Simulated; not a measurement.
The calculation used an electronic-structure code, DFT PBE, scalar-relativistic, plane waves, PAW. All cells share a 420 eV cutoff and Γ-centred k meshes spaced at most about 0.3 Å⁻¹ (about 0.25 or finer for metals, 2π included). No spin polarisation.

All energies are static (0 K, no zero-point motion).

Question: Order these relaxed structures of Be3H2 by energy, lowest first, with the energy over the lowest of them.
1.

```cif
data_structure
_symmetry_space_group_name_H-M 'Fmmm'
_symmetry_Int_Tables_number 69
_cell_length_a 3.7023
_cell_length_b 6.4151
_cell_length_c 8.9546
_cell_angle_alpha 90.000
_cell_angle_beta 90.000
_cell_angle_gamma 90.000
_cell_volume 212.68
loop_
_atom_site_label
_atom_site_type_symbol
_atom_site_symmetry_multiplicity
_atom_site_Wyckoff_symbol
_atom_site_fract_x
_atom_site_fract_y
_atom_site_fract_z
_atom_site_occupancy
Be1 Be 8 h 0.50000 0.66244 0.00000 1
Be2 Be 4 b 0.50000 0.00000 0.00000 1
H1 H 8 i 0.00000 0.00000 0.88234 1
```

2.

```cif
data_structure
_symmetry_space_group_name_H-M 'R-3m:H'
_symmetry_Int_Tables_number 166
_cell_length_a 2.2339
_cell_length_b 2.2339
_cell_length_c 31.2058
_cell_angle_alpha 90.000
_cell_angle_beta 90.000
_cell_angle_gamma 120.000
_cell_volume 134.86
loop_
_atom_site_label
_atom_site_type_symbol
_atom_site_symmetry_multiplicity
_atom_site_Wyckoff_symbol
_atom_site_fract_x
_atom_site_fract_y
_atom_site_fract_z
_atom_site_occupancy
Be1 Be 3 a 0.00000 0.00000 0.00000 1
Be2 Be 6 c 0.33333 0.66667 0.86328 1
H1 H 6 c 0.66667 0.33333 0.69536 1
```

3.

```cif
data_structure
_symmetry_space_group_name_H-M 'P321'
_symmetry_Int_Tables_number 150
_cell_length_a 3.7098
_cell_length_b 3.7098
_cell_length_c 3.5998
_cell_angle_alpha 90.000
_cell_angle_beta 90.000
_cell_angle_gamma 120.000
_cell_volume 42.91
loop_
_atom_site_label
_atom_site_type_symbol
_atom_site_symmetry_multiplicity
_atom_site_Wyckoff_symbol
_atom_site_fract_x
_atom_site_fract_y
_atom_site_fract_z
_atom_site_occupancy
Be1 Be 3 e 0.33142 0.33142 0.00000 1
H1 H 2 d 0.33333 0.66667 0.25744 1
```

Answer: 2 (0 meV/atom), 1 (59 meV/atom), 3 (246 meV/atom). Forms: cell 2 R-3m; cell 1 Fmmm; cell 3 P321. Counting H atoms around Be (those within 1.25 times the shortest such distance or 1.15 times the sum of covalent radii; a plus sign parts nearer from farther groups; the shortest distance is added where it is long for a bond; a slash parts the counts of unlike sites): cell 2 has Be 3+3 from 3.6 Å/6; cell 1 has Be 2/4 from 2.1 Å; cell 3 has Be 2. All come from invented guesses. Even the lowest of the cells shown lies +0.22 eV/atom against the elements.

No dispersion correction is applied, so the spacing and binding between layers, chains or molecules are poorly described (R-3m, Fmmm, P321), and this can change margins and order among such cells. With hydrogen, zero-point motion can shift such differences by 10 meV/atom or more. Cells relaxed within their symmetry can be saddle points. Some candidate types were left out of the draw beforehand, so a known form may be missing.
